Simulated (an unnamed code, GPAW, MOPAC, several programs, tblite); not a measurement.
# Many methods on one cell: PdS2 (2H monolayer)

PdS2 as a 2H monolayer, relaxed with r2SCAN in the unnamed code, was computed with several methods. In-plane lattice: a = 3.885 Å, b = 3.885 Å, γ = 120.0°; thickness between the outer nuclei 2.07 Å. Around Pd lie 6 S at 2.47 Å; around S lie 1 S at 2.07 Å and 3 Pd at 2.47 Å. The structure was generated, not taken from experiment, and needn't be the ground state; spin polarisation is off.

```
CELL_PARAMETERS angstrom
3.88506 0.00000 0.00000
-1.94253 3.36456 0.00000
0.00000 0.00000 30.18403
ATOMIC_POSITIONS crystal
Pd 0.33333 0.66667 0.29817
S 0.66667 0.33333 0.33240
S 0.66667 0.33333 0.26395
```
Two periodic directions, a and b.

Gaps and times are for a single point on this cell. Times are rough, from shared hosts (Arm Neoverse V1), and each method has its own mesh and cell size. PM6 (MOPAC), PM7 (MOPAC), GFN1-xTB (tblite), GFN2-xTB (tblite) treat a cluster of cells at its zone centre, which samples few k points: where these miss a band edge, the gap comes out too large for that reason alone. Gaps from k meshes are read at a limited set of points (mesh, symmetry points, PBE's band edges), so each method's own least gap may be somewhat smaller. xTB and the PM methods were fitted mostly to molecules, and can miss a solid's gap by electronvolts. Minimal bases can be far off for gaps. d marks a direct gap, i an indirect one (no mark: not told apart).

| method | kind | gap (eV) | atoms computed | processor time |
| --- | --- | --- | --- | --- |
| GFN1-xTB (tblite) | tight binding | 0 | 27 | – |
| GFN2-xTB (tblite) | tight binding | 0 | 27 | – |
| PM7 (MOPAC) | semi-empirical | 3.68 | 27 | – |
| light PBE (260 eV and a coarse mesh) | light plane-wave | 0 | 3 | 4.3 s |
| PBE/single zeta (GPAW) | small basis | 0 | 3 | – |
| PBE | semilocal | 0 | 3 | 20 s |
| PM6 (MOPAC) | semi-empirical | 4.63 | 27 | – |
| r2SCAN | semilocal | 0 | 3 | 53 s |

With PBE and r2SCAN the bands overlap or touch, or nearly. Semilocal functionals can close a real gap, so this doesn't show a metal; small gaps of other methods may in turn close between the points read or with spin-orbit coupling, and the solid may be a semimetal.

The runs are scalar-relativistic, without spin-orbit coupling.
